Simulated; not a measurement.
**TaCuN$_{2}$: single run**

The input file (plane waves):

```yaml
crystal:
  lattice:
    - [3.231699, 0.0, 0.0]
    - [-1.606563, 6.008017, 0.0]
    - [0.0, 0.0, 18.8447448]
  atoms:
    - { symbol: Ta, position: [0.872497, 0.432104, 0.54894587], spin: 0.3 }
    - { symbol: Cu, position: [0.183954, 0.960849, 0.47003066] }
    - { symbol: "N", position: [0.318123, 0.329913, 0.48934608] }
    - { symbol: "N", position: [0.953252, 0.653435, 0.45105413], spin: -0.7 }
kpoints:
  mp_grid: { grid: [6, 3, 1], shift: [0.0, 0.5, 0.0] }
magnetization:
  spin_polarized: true
scf:
  occupations: { method: fermi_dirac }
  max_iter: 75
hamiltonian:
  pseudopotentials: { kind: paw }
  xc: pbe
efield:
  axis: 3
  dipole_correction: true
  amplitude: 0.138
basis:
  ecutwfc: "30 meV"
output:
  forces: true
  stress: true
  eigenvalues: true
```

Launch command:

```bash
dft run input.yaml --threads 1 --pin off --max-ram 2560MiB --backend cpu --events-out ev --progress --plain --runs-dir out
```

Origin of the cell: a slab in vacuum, so it need not be a known compound.

Output:

```
Error: inconsistent input (basis.ecutwfc, kpoints): the smallest per-k basis holds n_pw = 0 plane waves (k-point 0, counted from 0 among those solved) but the deck needs at least 22 band(s) per channel, and no run solves more bands than the smallest per-k basis has plane waves; raise basis.ecutwfc until the smallest per-k basis, which caps the automatic band count, holds at least 22 plane waves
```

Q: Why did it fail?

A: It holds a cutoff in the wrong unit: `basis.ecutwfc` typed as "30 meV". The input was rejected before any iteration.

The run behind this (4 atoms in its input) lasted 0.05 s of wall time on one thread of AMD EPYC 9R45 (Zen 5). The host was shared with other jobs. The program was a development build.
